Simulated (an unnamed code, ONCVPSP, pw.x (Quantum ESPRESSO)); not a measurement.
**Os (Z = 76): does the ONCV potential hold in the solid?**

* Element: Os (Z = 76)
* Generator: ONCVPSP 4.0.1.1 (patched build)
* Type: optimised norm-conserving Vanderbilt (ONCV)
* Functional: PBEsol
* Relativity: scalar-relativistic
* Frozen core: [Kr] 4d10 4f14
* Valence charge: 16
* Reference configuration: 5s2 5p6 5d6 6s2
* Partial waves: 5s+6s: rc 1.55 bohr, ncon 4, nbas 8, qcut 8.8 1/bohr, 3 projectors, debl 1.5 Ha; 5p: rc 1.65 bohr, ncon 5, nbas 9, qcut 10.5 1/bohr, 2 projectors, debl 0.7 Ha; 5d: rc 1.45 bohr, ncon 5, nbas 9, qcut 5.9 1/bohr, local
* Local potential: the d channel
* Core correction: Teter function fitted to the true core (icmod 2), fcfact 0.3

In the p channel the program set the typed energies aside and used -1.869, 0.250 Ha.

Atomic tests: cutoffs needed: 36 Ha and 42 Ha (the cutoffs (Ha) at which the residual kinetic energy of the hardest occupied pseudo-wave falls to 1 and 0.1 mHa per electron); ghost test: no bound ghost flagged; GHOST(+) flags only above 600 eV; largest excitation error: -99 meV (all-electron minus pseudo) for 5s2 5p5 5d6 6s2, out of 4 test configurations.

Crystal test: diamond Os in pw.x 7.5, no spin, 8³ k-points, Fermi–Dirac smearing 0.01 Ry, cutoffs 100/400 Ry. The reference is all-electron LAPW (unnamed code) with the same functional, mesh and smearing; V0 and B0 come from Birch–Murnaghan fits to the pressures at five volumes. Errors are pseudo minus all-electron; Δ is the rms difference of the E(V) curves that follow from these fits, minima aligned, over ±6 % about the mean V0. Mesh and smearing are coarse, so the numbers serve the comparison and aren't converged zero-temperature values; the lattice is a test structure that the element need not adopt.

All-electron: a0 = 5.503 Å (V0 = 20.83 Å³/atom), B0 = 222.1 GPa.

Problem. How far does the potential miss the all-electron equation of state?

Solution. mean pressure error (GPa): -1.87; a0 (Å): 5.487; a0 error (%): -0.28; B0 error (%): +0.5; Δ (meV/atom): 8.6.

```tsv
V (Å³/atom)	P all-electron (GPa)	P pseudo (GPa)
19.782	12.87	10.60
20.302	6.02	3.96
20.823	0.05	-1.81
21.344	-5.14	-6.81
21.864	-9.66	-11.19
```

Problem. At the middle volume, how do free energy and pressure move when the wave cutoff is lowered (ecutrho kept at four times it)?

Solution.

```
cutoff (Ry)  shift of F (meV/atom)  shift of P (GPa)
         45                +4868.6           -114.94
         60                 +844.4            -33.86
         80                  +40.6             -2.80
```

Input at the middle volume:

```
&control
  calculation='scf', prefix='x', pseudo_dir='./', outdir='./tmp', tstress=.true., disk_io='low'
/
&system
  ibrav=0, nat=2, ntyp=1, ecutwfc=100, ecutrho=400, nbnd=26,
  occupations='smearing', smearing='fd', degauss=0.01
/
&electrons
  conv_thr=1e-09, mixing_beta=0.4, electron_maxstep=70
/
ATOMIC_SPECIES
Os 1.0 Os.UPF
CELL_PARAMETERS angstrom
  0.00000000 2.75115103 2.75115103
  2.75115103 0.00000000 2.75115103
  2.75115103 2.75115103 0.00000000
ATOMIC_POSITIONS crystal
Os 0.0000 0.0000 0.0000
Os 0.2500 0.2500 0.2500
K_POINTS automatic
8 8 8 0 0 0
```

```bash
pw.x < Os.scf.in > Os.scf.out
```

Lines of the output:

```
Message from routine setup:
     using ibrav=0 with symmetry is DISCOURAGED, use correct ibrav instead
     lattice parameter (alat)  =       7.3524  a.u.
     unit-cell volume          =     281.0411 (a.u.)^3
     number of electrons       =        32.00
     number of Kohn-Sham states=           26
     kinetic-energy cutoff     =     100.0000  Ry
     charge density cutoff     =     400.0000  Ry
     scf convergence threshold =      1.0E-09
     Exchange-correlation= PBESOL
     number of k points=    29  Fermi-Dirac smearing, width (Ry)=  0.0100
     iteration #  1     ecut=   100.00 Ry     beta= 0.40
     total energy              =    -403.07003965 Ry
     estimated scf accuracy    <       0.05168684 Ry
     iteration #  2     ecut=   100.00 Ry     beta= 0.40
     total energy              =    -403.06538213 Ry
     estimated scf accuracy    <       0.01465857 Ry
     iteration #  3     ecut=   100.00 Ry     beta= 0.40
     total energy              =    -403.06651057 Ry
     estimated scf accuracy    <       0.00015494 Ry
     iteration #  4     ecut=   100.00 Ry     beta= 0.40
     total energy              =    -403.06653173 Ry
     estimated scf accuracy    <       0.00002790 Ry
     iteration #  5     ecut=   100.00 Ry     beta= 0.40
     total energy              =    -403.06653057 Ry
     estimated scf accuracy    <       0.00000490 Ry
     iteration #  6     ecut=   100.00 Ry     beta= 0.40
     total energy              =    -403.06653201 Ry
     estimated scf accuracy    <       0.00000080 Ry
     iteration #  7     ecut=   100.00 Ry     beta= 0.40
     total energy              =    -403.06653208 Ry
     estimated scf accuracy    <       0.00000003 Ry
     iteration #  8     ecut=   100.00 Ry     beta= 0.40
     total energy              =    -403.06653209 Ry
     estimated scf accuracy    <          5.0E-09 Ry
     iteration #  9     ecut=   100.00 Ry     beta= 0.40
     the Fermi energy is    15.8079 ev
!    total energy              =    -403.06653209 Ry
     estimated scf accuracy    <          4.0E-10 Ry
     smearing contrib. (-TS)   =      -0.00746748 Ry
     The total energy is F=E-TS. E is the sum of the following terms:
     one-electron contribution =    -138.49401958 Ry
     hartree contribution      =      80.80844787 Ry
     xc contribution           =     -80.12229156 Ry
     ewald contribution        =    -265.25120134 Ry
     convergence has been achieved in   9 iterations
          total   stress  (Ry/bohr**3)                   (kbar)     P=      -18.05
```

The run at the middle volume (29 k-points, 9 iterations) took about 85 s on one core of a shared host (Neoverse-N1, 64 threads, 124 GiB, load 55).
